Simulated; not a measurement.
**Mo started on a C site in zincblende SiC, 64 atoms, charge −1**

All numbers come from an electronic-structure code (PAW, plane waves, no spin–orbit coupling) at the single k point (¼, ¼, ¼) without its symmetry partners. The atoms were relaxed with PBEsol in a fixed cell; other functionals are single points on those atoms unless said otherwise. The valence top and gap of the host come from its small cell on a dense mesh, with the band extrema sought between the mesh points, lined up by the mean potential, PBEsol gap 1.24 eV, r²SCAN gap 1.71 eV. The charge correction uses an assumed dielectric constant of 9.7.

Cell: a = 8.714 Å, b = 8.714 Å, c = 8.714 Å, α = 90.00°, β = 90.00°, γ = 90.00°.

Nearest atoms after relaxation, from the placed atom (for vacancies from the middle of the vacant sites): Si at 2.21 Å, Si at 2.21 Å, Si at 2.23 Å, Si at 2.30 Å, C at 2.91 Å, C at 2.96 Å, C at 2.98 Å, C at 3.15 Å.

Chemical potentials μ are those of reference phases of the elements at zero temperature by the same functional (the usual solids, diamond for C, grey Sn, and the molecules H2, N2, O2, F2, Cl2, Br2 and S8).

```
functional  E(defect) − E(host) − Σ nμ + q·E_VBM (eV)  monopole (eV)  alignment (eV)  formation energy at E_F = VBM (eV)  moment (μB)  wall time, shared host
    PBEsol                                      11.09           0.24           -0.25                               11.08          1.0       59 s (relaxation)
```

Q: Estimate the formation energy and moment that r²SCAN gives on these atoms.

A: 12.25 eV at E_F = VBM (12.25 eV before the monopole term 0.24 eV and the alignment -0.24 eV), moment 1.0 μB.

Q: How does the monopole term follow by hand for this cubic cell?

A: q²·α·e²/(4πε₀)/(2εL) with the Madelung constant α = 2.837 and e²/4πε₀ = 14.40 eV·Å: 1 × 2.837 × 14.40 / (2 × 9.7 × 8.714) = 0.24 eV.

r²SCAN one-electron levels near the gap (the ten most localised at most), from the host's valence top, not corrected for the charge's images:

```csv
level (eV),spin,filling,atoms sharing it,element of the atom with most weight
0.31,up,1.00,7.6,Mo
0.35,down,1.00,7.6,Mo
0.68,up,1.00,7.7,Mo
0.79,up,1.00,6.9,Mo
0.87,down,1.00,8.9,Mo
0.89,up,1.00,4.8,Mo
1.02,down,1.00,6.6,Mo
1.12,down,1.00,5.1,Mo
1.51,up,1.00,3.3,Mo
1.85,up,1.00,3.9,Mo
```

The charge may sit partly in a band of the host, at the cell's one k point and not at the band edge; then the formation energy is too high and the charge correction doesn't apply as it stands.

All elements are taken at their own reference at once; growth conditions shift these energies, within the limits that competing phases set.

One k point and a cell of this size can leave errors of several tenths of an eV in such numbers.

Wall times, where recorded: PBEsol single point (4 runs), 2 to 2.9 s each on 2 to 8 threads, plus one NVIDIA GB300 GPU for 3 of the runs; r2SCAN single point (5 runs), 1.8 to 5.5 s each on 2 to 8 threads, plus one NVIDIA GB200 or GB300 GPU for 2 of the runs; PBEsol relaxation (64 atoms), 8.6 s on one NVIDIA GB200 GPU, with 8 threads. They ran on 2 to 8 threads of Arm Neoverse V2 (where recorded), plus one NVIDIA GB200 or GB300 GPU for 6 of the runs. Launch command of the longest: `dft run in.yaml --threads 8 --pin off --max-ram 118750MiB --runs-dir r --events-out ev --progress --plain --backend cuda --devices 0, --max-vram 170GiB`. The times give a sense of scale, and aren't a controlled comparison. Some machines were shared, and the program was a development build.
